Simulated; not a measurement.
## Calculated with an electronic-structure code: GdCoSi, settings compared

The command:

```bash
dft run input.yaml --threads 1 --pin off --max-ram 2560MiB --backend cpu --events-out ev --progress --plain --runs-dir out
```

input.yaml:

```yaml
crystal:
  lattice:
    - [4.118875, 0.0, 0.0]
    - [0.0, 4.118875, 0.0]
    - [0.0, 0.0, 6.500577]
  atoms:
    - { symbol: Co, position: [0.75, 0.25, 0.0], spin: 1.0 }
    - { symbol: Co, position: [0.25, 0.75, 0.0], spin: 1.0 }
    - { symbol: Si, position: [0.25, 0.25, 0.175] }
    - { symbol: Si, position: [0.75, 0.75, 0.825] }
    - { symbol: Gd, position: [0.25, 0.25, 0.679], spin: 7.1 }
    - { symbol: Gd, position: [0.75, 0.75, 0.321], spin: 7.1 }
kpoints:
  mp_grid: { grid: [5, 5, 3], shift: [0, 0, 0] }
magnetization:
  spin_polarized: true
scf:
  occupations: { method: fermi_dirac }
hamiltonian:
  pseudopotentials: { kind: paw }
  xc: r2scan
basis:
  ecutwfc: 500
output:
  forces: true
  stress: true
  eigenvalues: true
```

Origin of the cell: a known structure type with other elements, at an estimated volume, so it need not be a known compound.

The smearing width isn't typed, so it takes its default of 0.1 eV.

Output of this run (shortened):

```
Pseudopotentials: kind: paw
Pseudopotential: Co, paw, valence charge 17, recommended cutoff 500 eV (meta_gga), Co.paw
Pseudopotential: Si, paw, valence charge 4, recommended cutoff 500 eV (meta_gga), Si.paw
Pseudopotential: Gd, paw, valence charge 18, recommended cutoff 500 eV (meta_gga), Gd.paw
Functional definition: r2SCAN
  exchange = r2scan_x(k0 = k0, k1 = k1, a1 = a1)
  correlation = r2scan_c
Crystal: 6 atoms, lattice volume = 110.283 Å³
Basis set: ecut = 500 eV, 2783 PW (Γ), exchange–correlation on 128×128×192 points (64 copies of the dense FFT grid, shifted against one another)
Bands: 57, of which v1, the nominal top of the filled ones, is band 39 counted from 1 (38 counted from 0)
Symmetry: 16 space group operations
[… 13 lines left out …]
Initial density: superposition of atomic densities (chi_scale 0.1, normalization cell, long waves kept (reshape's long-wave potential 0.04 eV rms))
Starting moments: Σ|m| = 16.2 μB on 4 of 6 sites
Functional: x = r2scan, c = r2scan; τ floored in thin density (d = 2e-4 eV/Å³)
SCF iter   1: F=—  HF=-30238.622727 eV  Δρ=8.96e-2  dr2=2.09e1  dr2_τ=1.04e-1  dr2_m=4.74e-1  M=16.080 μB ∫|m|=16.399 μB  defer=2
SCF iter   2: F=—  HF=-30233.280346 eV  Δρ=2.14e-2  dr2=8.31e-1  dr2_τ=8.59e-2  dr2_m=1.10e-1  M=16.193 μB ∫|m|=16.631 μB  defer=33  κ⁻¹=1.0e0(r=1)
SCF iter   3: F=—  HF=-30234.532170 eV  Δρ=1.81e-2  dr2=1.13e0  dr2_τ=3.83e-3  dr2_m=1.23e-2  M=16.262 μB ∫|m|=16.710 μB  defer=34  κ⁻¹=1.0e-2(r=2)
SCF iter   4: F=—  HF=-30235.621590 eV  Δρ=1.58e-2  dr2=1.19e0  dr2_τ=1.65e-3  dr2_m=6.51e-3  M=16.324 μB ∫|m|=16.759 μB  defer=34  κ⁻¹=7.0e-4(r=3)
SCF iter   5: F=—  HF=-30237.014824 eV  Δρ=1.11e-2  dr2=9.72e-1  dr2_τ=6.89e-4  dr2_m=3.63e-3  M=16.462 μB ∫|m|=16.871 μB  defer=33  κ⁻¹=1.0e-4(r=4)
[… 20 lines left out …]
SCF iter  26: F=—  HF=-30237.697842 eV  Δρ=9.04e-6  dr2=2.76e-7  dr2_τ=2.85e-9  dr2_m=4.57e-9  M=16.914 μB ∫|m|=17.334 μB  defer=27  κ⁻¹=1.6e-2(r=3)
SCF iter  27: F=—  HF=-30237.697842 eV  Δρ=9.44e-6  dr2=3.08e-7  dr2_τ=1.00e-9  dr2_m=6.61e-10  M=16.914 μB ∫|m|=17.334 μB  defer=27  κ⁻¹=1.4e-3(r=4)
SCF iter  28: F=—  HF=-30237.697842 eV  Δρ=4.61e-6  dr2=6.90e-8  dr2_τ=1.57e-10  dr2_m=8.72e-10  M=16.914 μB ∫|m|=17.334 μB  defer=27  κ⁻¹=7.0e-4(r=5)
SCF iter  29: F=—  HF=-30237.697842 eV  Δρ=3.21e-6  dr2=3.79e-8  dr2_τ=6.74e-11  dr2_m=1.11e-10  M=16.914 μB ∫|m|=17.334 μB  defer=27  κ⁻¹=2.0e-4(r=6)
SCF iter  30: F=-30237.697842 eV  HF=-30237.697842 eV  Δρ=5.32e-6  dr2=7.25e-8  dr2_τ=1.72e-10  dr2_m=1.79e-9  M=16.914 μB ∫|m|=17.334 μB
SCF 1 converged in 30 iterations: F = -30237.697842 eV  dr2 = 7.25e-8
this state was not tested for a lower state beside it, because the mixer in use, unlike msr1, does not test its closes by its own steps (another_mixer; see scf.mixing.algorithm and scf.lower_state_search)
SCF converged after 30 iterations
Magnetization: 16.9141 μB (47.4570 up, 30.5430 down)
Absolute magnetization: 17.3339 μB (∫|ρ↑−ρ↓|, with the PAW one-centre terms)
Spin contamination: 0.1572 ħ² per cell (⟨S²⟩ above its minimum at these occupations)
Per-site moments (μB) at R_I (Å): [(0.981772, 0.970508), (0.981772, 0.970508), (-0.039258, 0.970508), (-0.039258, 0.970508), (7.152155, 1.209374), (7.152155, 1.209374)]
Free energy (F): -30237.697842 eV
Harris-Foulkes:  -30237.697842 eV  (|F-HF|=5.38e-8)
Internal energy: -30237.555268 eV  (E = F + TS)
E sigma→0 (E₀):  -30237.626555 eV
Entropy (-TS):   -0.142574 eV (-23.762 meV/atom)
Fermi energy:    13.516911 eV
--- Per-component energies (eV) ---
  E_band       = -668.871445
  E_kinetic    = 1806.135012
  E_local      = -12637.570163  (includes V_loc(G=0)·N_el)
  E_nonlocal   = 1533.108821
  E_hartree    = 5456.906485
  E_xc         = -873.588744
  E_vxc        = -1131.610102  (∫ρ·V_xc dr)
  E_paw        = -17026.071329  (= ΣΔE_a)
  E_vpaw       = -1217.126872  (= ΣTr[D̂ρ^β])
  E_aug_tail   = 0.000084  (compensation charges beyond the density's cutoff)
  E_vtau       = 64.348501  (kinetic-family band-sum trace: ∫τ·v_τ [+ j·A + Jᵃ·Aᵃ] dr)
  E_ewald      = -8496.410806
  E_core_change = -0.064628  (= ΣΔE_core)
[… 5 lines left out …]
  atom   2  Co     0.000000     0.000000     0.000000
  atom   3  Si     0.000000     0.000000    -0.072619
  atom   4  Si     0.000000     0.000000     0.072619
  atom   5  Gd     0.000000     0.000000     0.161628
  atom   6  Gd     0.000000     0.000000    -0.161628
  max |Σ_I F_I| component: 5.55e-17 eV/Å
--- Stress (GPa, compression-positive) ---
       -3.324134       0.000000       0.000000
        0.000000      -3.324134       0.000000
        0.000000       0.000000      -2.039096
  P = ⅓ Tr σ = -2.8958 GPa (-28.958 kbar)
```

The same input was run again with these changes:

1. `scf.mixing.algorithm` default → broyden; `scf.mixing.beta` default → 0.05; `scf.mixing.ndim` default → 2; `scf.initial_density.chi_scale` default → 0.3
2. `accuracy` default → low
3. `scf.mixing.preconditioner` default → ldos
4. `kpoints.mp_grid.grid` [5, 5, 3] → [5, 4, 4]; `scf.max_iter` default → 60

```json
{"run": "base", "end": "converged", "SCF iterations": "30", "P (GPa)": "-2.90", "max force component (eV/Å)": "0.162", "moment (μB)": "16.91", "ΔE(σ→0) (meV/atom)": "0"}
{"run": "1", "end": "converged", "SCF iterations": "85", "P (GPa)": "-2.89", "max force component (eV/Å)": "0.162", "moment (μB)": "16.91", "ΔE(σ→0) (meV/atom)": "0.00"}
{"run": "2", "end": "converged", "SCF iterations": "30", "P (GPa)": "-2.90", "max force component (eV/Å)": "0.162", "moment (μB)": "16.91", "ΔE(σ→0) (meV/atom)": "0.00"}
{"run": "3", "end": "converged", "SCF iterations": "27", "P (GPa)": "-2.90", "max force component (eV/Å)": "0.162", "moment (μB)": "16.91", "ΔE(σ→0) (meV/atom)": "0.00"}
{"run": "4", "end": "converged", "SCF iterations": "31", "P (GPa)": "-3.06", "max force component (eV/Å)": "0.193", "moment (μB)": "16.72", "ΔE(σ→0) (meV/atom)": "-1.63"}
```

Energies are compared only where functional, datasets, charge and starting cell are the same.

Not properties of the system: run 4 (a mesh that breaks the symmetry).

Caveats of the base run: f shells without a U or exact exchange are poorly placed; no spin-orbit coupling, though heavy elements are present; one start, so the magnetic state may not be the lowest; the k mesh is coarse if the cell is a metal.

Run 4: the k mesh keeps only part of the crystal's symmetry.

The base run ran for 66 s of wall time on 1 CPU thread(s) of a shared host, from the program's own first density.
